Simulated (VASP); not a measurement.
# Settings for C₂H₂F₂: constrained molecular dynamics

C₂H₂F₂, molecule in box, 6 atoms in the cell. PBE, constrained or biased molecular dynamics; PAW potentials C, F, H (PBE set). VASP 6.6.1.

Wanted: energy drift within 1 meV/atom/ps; energy fluctuation within 1 meV/atom.

Held coordinates: all bonds to hydrogen; Force field (from an earlier run): trained on the fly.

POSCAR:
```
HCF
   1.00000000000000
     8.0000000000000000    0.0000000000000000    0.0000000000000000
     0.0000000000000000    9.0000000000000000    0.0000000000000000
     0.0000000000000000    0.0000000000000000    9.5000000000000000
  C               F               H
     2     2     2
Direct
     0.4771325614595517    0.5593887010484833    0.4348638251324981
     0.5069045831417366    0.4647835233149802    0.5386338744126489
     0.4523176000365999    0.4792591488475170    0.6712845208100373
     0.5963232002606648    0.3394450215232308    0.5274805839400197
     0.5272080149011521    0.5375891439589745    0.3306163103007164
     0.4027640402002914    0.6582011113068180    0.4546050854040739
```

## Time step (fs)

| Time step (fs) | Energy drift (meV/atom/ps) | Energy fluctuation (meV/atom) | Time (s) |
|---|---|---|---|
| 4 | 0.0 | 1.0 | 2.8 |
| 3 | 0.0 | 0.3 | 3.5 |
| 2 | 0.0 | 0.1 | 4.7 |
| 1.5 | 0.0 | 0.1 | 5.7 |
| 1 | 0.0 | 0.0 | 8.4 |
| 0.5 (reference) | 0.0 | 0.0 | 13 |

## Question

The rows run from the loosest to the tightest. For each series: choose the loosest value from which every tighter one stays within half of the tolerance.

## Answer

- Time step (fs): 3

## All choices together

| Input | Energy drift (meV/atom/ps) | Energy fluctuation (meV/atom) | Time (s) |
|---|---|---|---|
| no constraints at a long step (naive) | no result | no result | 0.7 |
| chosen settings | 0.0 | 0.3 | 3.5 |
| reference settings throughout | 0.0 | 0.0 | 13 |

The tolerance is met.

## The input

INCAR:
```
SYSTEM = HCF
PREC = Normal ; ENCUT = 400
ISYM = 0 ; ISMEAR = 0
SIGMA = 0.05 ; LWAVE = .FALSE.
LCHARG = .FALSE. ; ML_LMLFF = .TRUE.
ML_MODE = run ; NWRITE = 0
IBRION = 0 ; ISIF = 2
TEBEG = 300 ; POTIM = 3.0
RANDOM_SEED = 773686 0 0 ; MDALGO = 1
ANDERSEN_PROB = 0.0 ; SHAKETOL = 1E-6
NSW = 3330 ; ML_OUTBLOCK = 10
```

KPOINTS:
```
k-points
0
Gamma
  1 1 1
```

ICONST:
```
R 1 6 0
R 1 5 0
```

Commands:
```
cat potpaw_PBE.64/C/POTCAR potpaw_PBE.64/F/POTCAR potpaw_PBE.64/H/POTCAR > POTCAR
cp ../ML_FF ML_FF
cp ../POSCAR.min POSCAR
mpirun -np 4 vasp_gam > vasp.out
```

Limits: ML_FF is the force field of an earlier training run on this subject; POSCAR.min is its relaxed minimum; no thermostat acts, so the chosen run averages 219 K and not 300 K; forces come from a force field fitted to DFT on this subject alone.

The chosen input took VASP 6.6.1 3.5 s on 4 cores (Intel Xeon Platinum 8488C (Sapphire Rapids)), a shared host.
